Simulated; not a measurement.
Computed with DFT PBE, scalar-relativistic, plane waves, PAW. All cells share a 420 eV cutoff and Γ-centred k meshes spaced at most about 0.3 Å⁻¹ (about 0.25 or finer for metals, 2π included). No spin polarisation in the final relaxations.

All energies are static (0 K, no zero-point motion). All come from trial cells, and lower structures may exist.

Problem. Order these relaxed structures of Zn3S2O by energy, lowest first, with the energy over the lowest of them.
A.

```cif
data_structure
_symmetry_space_group_name_H-M 'I-4m2'
_symmetry_Int_Tables_number 119
_cell_length_a 3.6874
_cell_length_b 3.6874
_cell_length_c 15.1596
_cell_angle_alpha 90.000
_cell_angle_beta 90.000
_cell_angle_gamma 90.000
_cell_volume 206.13
loop_
_atom_site_label
_atom_site_type_symbol
_atom_site_symmetry_multiplicity
_atom_site_Wyckoff_symbol
_atom_site_fract_x
_atom_site_fract_y
_atom_site_fract_z
_atom_site_occupancy
Zn1 Zn 4 e 0.50000 0.50000 0.18669 1
Zn2 Zn 2 a 0.00000 0.00000 0.00000 1
S1 S 4 f 0.50000 0.00000 0.40650 1
O1 O 2 c 0.00000 0.50000 0.25000 1
```

B.

```cif
data_structure
_symmetry_space_group_name_H-M 'I4/mmm'
_symmetry_Int_Tables_number 139
_cell_length_a 3.4888
_cell_length_b 3.4888
_cell_length_c 15.3182
_cell_angle_alpha 90.000
_cell_angle_beta 90.000
_cell_angle_gamma 90.000
_cell_volume 186.45
loop_
_atom_site_label
_atom_site_type_symbol
_atom_site_symmetry_multiplicity
_atom_site_Wyckoff_symbol
_atom_site_fract_x
_atom_site_fract_y
_atom_site_fract_z
_atom_site_occupancy
Zn1 Zn 4 e 0.50000 0.50000 0.36925 1
Zn2 Zn 2 b 0.50000 0.50000 0.00000 1
S1 S 4 e 0.50000 0.50000 0.15343 1
O1 O 2 a 0.00000 0.00000 0.00000 1
```

C.

```cif
data_structure
_symmetry_space_group_name_H-M 'P-3m1'
_symmetry_Int_Tables_number 164
_cell_length_a 3.4519
_cell_length_b 3.4519
_cell_length_c 8.3293
_cell_angle_alpha 90.000
_cell_angle_beta 90.000
_cell_angle_gamma 120.000
_cell_volume 85.95
loop_
_atom_site_label
_atom_site_type_symbol
_atom_site_symmetry_multiplicity
_atom_site_Wyckoff_symbol
_atom_site_fract_x
_atom_site_fract_y
_atom_site_fract_z
_atom_site_occupancy
Zn1 Zn 2 d 0.66667 0.33333 0.86036 1
Zn2 Zn 1 b 0.00000 0.00000 0.50000 1
S1 S 2 d 0.66667 0.33333 0.31869 1
O1 O 1 a 0.00000 0.00000 0.00000 1
```

Solution. A (0 meV/atom), B (256 meV/atom), C (301 meV/atom). Forms: A S and O ordered on zinc blende sites, I-4m2; B S and O ordered on rock salt sites, I4/mmm; C S and O ordered on rock salt sites, P-3m1. Counting O or S atoms around Zn (for each partner element, those within 1.25 times its shortest distance or 1.15 times the sum of covalent radii, where it is the nearest in units of that sum or under 1.3; a slash parts the counts of unlike sites): A has Zn 4; B has Zn 2/5; C has Zn 6.

No dispersion correction is applied, so the spacing and binding between layers, chains or molecules are poorly described (I4/mmm), and this can change margins and order among such cells. Cells relaxed within their symmetry can be saddle points. Some types were kept out of the candidates beforehand, so the set may lack a known form.

Cost: 3 of the runs behind this (PBE cell relaxation; inputs of 6 atoms) took 68 s to 7.9 min of wall time each, on one thread of Arm Neoverse V1. Launch command: `dft run input.yaml --threads 1 --pin off --max-ram 2560MiB --backend cpu --events-out ev --progress --plain --runs-dir out`. The hosts were shared, so the times are rough. The program was a development build.
